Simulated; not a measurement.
All numbers below come from DFT PBE, scalar-relativistic, plane waves, PAW. Several structures of TeW were relaxed, and the powder pattern of one of them was computed from 10° to 70° in 2θ (λ = 1.5406 Å; lines under 1 % are left out).

Cu Kα1 powder pattern (kinematic, no thermal factors).
| 2θ (°) | relative intensity |
| --- | --- |
| 19.23 | 23 |
| 31.49 | 44 |
| 32.99 | 90 |
| 37.16 | 7 |
| 39.03 | 23 |
| 43.35 | 100 |
| 50.98 | 16 |
| 56.07 | 35 |
| 59.74 | 2 |
| 59.84 | 7 |
| 60.15 | 6 |
| 65.73 | 5 |
| 66.61 | 12 |
| 69.20 | 1 |
| 69.48 | 6 |

Problem. Which structure gives it?
A.

Space group R-3m:H (No. 166). a = 3.337 Å, b = 3.337 Å, c = 30.719 Å, α = 90.00°, β = 90.00°, γ = 120.00°
```tsv
atom	site	symmetry	x	y	z
Te	6c	3m	0.3333	0.6667	0.2639
W	6c	3m	0.0000	0.0000	0.1373
```

B.

Space group P6_3mc (No. 186). a = 3.278 Å, b = 3.278 Å, c = 9.223 Å, α = 90.00°, β = 90.00°, γ = 120.00°
| atom | site | symmetry | x | y | z |
| --- | --- | --- | --- | --- | --- |
| Te | 2b | 3m. | 0.3333 | 0.6667 | 0.0426 |
| W | 2b | 3m. | 0.3333 | 0.6667 | 0.3395 |

C.

Space group P6_3/m (No. 176). a = 9.557 Å, b = 9.557 Å, c = 4.562 Å, α = 90.00°, β = 90.00°, γ = 120.00°
```csv
atom,site,symmetry,x,y,z
Te,6h,m..,0.7279,0.6116,0.2500
W,6h,m..,0.0544,0.8717,0.2500
```

D.

Space group P6_3/mmc (No. 194). a = 4.413 Å, b = 4.413 Å, c = 5.187 Å, α = 90.00°, β = 90.00°, γ = 120.00°
| atom | site | symmetry | x | y | z |
| --- | --- | --- | --- | --- | --- |
| Te | 2c | -6m2 | 0.3333 | 0.6667 | 0.2500 |
| W | 2a | -3m. | 0.0000 | 0.0000 | 0.0000 |

Solution. B. Its strongest line, at 2θ = 43.35°, has d = λ/(2 sin θ) = 2.086 Å and is the (1 0 3) reflection of the conventional P6_3mc cell with a = 3.278 Å, c = 9.223 Å. The others have their strongest lines at 33.1° (A); 10.7° (C); 42.1° (D).

The cells needn't be stable.
